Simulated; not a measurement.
## LaAgSb2: Na on an Ag site

Computed with a plane-wave PAW code (scalar-relativistic, PAW set soft_2): PBEsol, no spin polarisation, 420 eV cutoff, k-mesh 3×3×2 shifted by half a step.

The relaxed host crystal (no gap at this level of theory):

```yaml
crystal:
  lattice:
    - [4.37213, 0.00000, 0.00000]
    - [0.00000, 4.37213, 0.00000]
    - [0.00000, 0.00000, 10.69284]
  atoms:
    - { symbol: La, position: [0.50000, 0.00000, 0.24131] }
    - { symbol: La, position: [0.00000, 0.50000, 0.75869] }
    - { symbol: Ag, position: [0.00000, 0.00000, 0.50000] }
    - { symbol: Ag, position: [0.50000, 0.50000, 0.50000] }
    - { symbol: Sb, position: [0.00000, 0.00000, 0.00000] }
    - { symbol: Sb, position: [0.50000, 0.50000, 0.00000] }
    - { symbol: Sb, position: [0.50000, 0.00000, 0.67003] }
    - { symbol: Sb, position: [0.00000, 0.50000, 0.32997] }
```

Supercell of 32 atoms, rows of the matrix [[0,2,0],[2,0,0],[0,0,-1]] times the cell vectors; Na on an Ag site at (0.000, 0.000, 0.500) in fractions of the cell above. Atoms are relaxed at the host's cell, from a start shaken by 0.03 Å near the defect. The cell loses 1 of its 8 Ag, so this is a heavily doped crystal.

Q: How does the lattice relax around the defect?

A: Distances from the Na atom (Å), by shell of the perfect crystal:

| shell | perfect crystal | relaxed, charge 0 |
| --- | --- | --- |
| 4 Sb | 2.84 | 2.90 |
| 4 Ag | 3.09 | 3.11 |
| 4 La | 3.53 | 3.55 |

```tsv
charge	gap of the cell on the mesh (eV)
0	0.00
```

Formation energy of the neutral defect: 0.13 eV, taking atoms from and to the elements' standard states (no corrections for gases), so it belongs to those chemical potentials alone.

Relaxed cell at charge 0:

```
LaAgSb2 Na_Ag charge 0
1.0
     0.0000    8.7443    0.0000
     8.7443    0.0000    0.0000
     0.0000    0.0000  -10.6928
La Na Ag Sb
8 1 7 16
Direct
  0.0000 0.2515 0.7604
  0.4999 0.2496 0.7594
  0.9999 0.7477 0.7604
  0.5000 0.7495 0.7594
  0.2499 0.4996 0.2408
  0.7499 0.4996 0.2408
  0.2518 0.9996 0.2397
  0.7480 0.9996 0.2397
  0.9999 0.9995 0.5001
  0.5000 0.9996 0.4979
  0.0000 0.4998 0.5023
  0.4999 0.4996 0.5001
  0.2513 0.2511 0.5001
  0.7484 0.2510 0.5001
  0.2514 0.7481 0.5001
  0.7485 0.7482 0.5001
  0.4999 0.4996 0.0001
  0.9999 0.4996 0.9993
  0.4999 0.9996 0.0009
  0.9999 0.9996 0.0001
  0.2502 0.2499 0.0001
  0.7496 0.2499 0.0001
  0.2502 0.7493 0.0001
  0.7496 0.7493 0.0001
  0.9999 0.2547 0.3261
  0.4999 0.2499 0.3284
  0.9999 0.7446 0.3259
  0.4999 0.7494 0.3284
  0.2502 0.4996 0.6718
  0.7497 0.4996 0.6717
  0.2550 0.9996 0.6741
  0.7449 0.9996 0.6742
```

Caveats: small supercell, so energies and levels can be off by tenths of an eV; one random start near the defect, so other minima are possible.

Wall time of the runs, where recorded: PBEsol single point (32 atoms), 8.5 s; PBEsol cell relaxation (2 runs, 8 atoms), 12 to 32 s each; PBEsol relaxation (32 atoms), 4.8 min. They ran on 8 threads of Arm Neoverse V1. Launch command: `dft run input.yaml --threads 8 --pin off --max-ram 14336MiB --backend cpu --events-out ev --progress --plain --runs-dir out`. This isn't a like-for-like benchmark. The machines were shared, so the times are rough. The program was a development build.
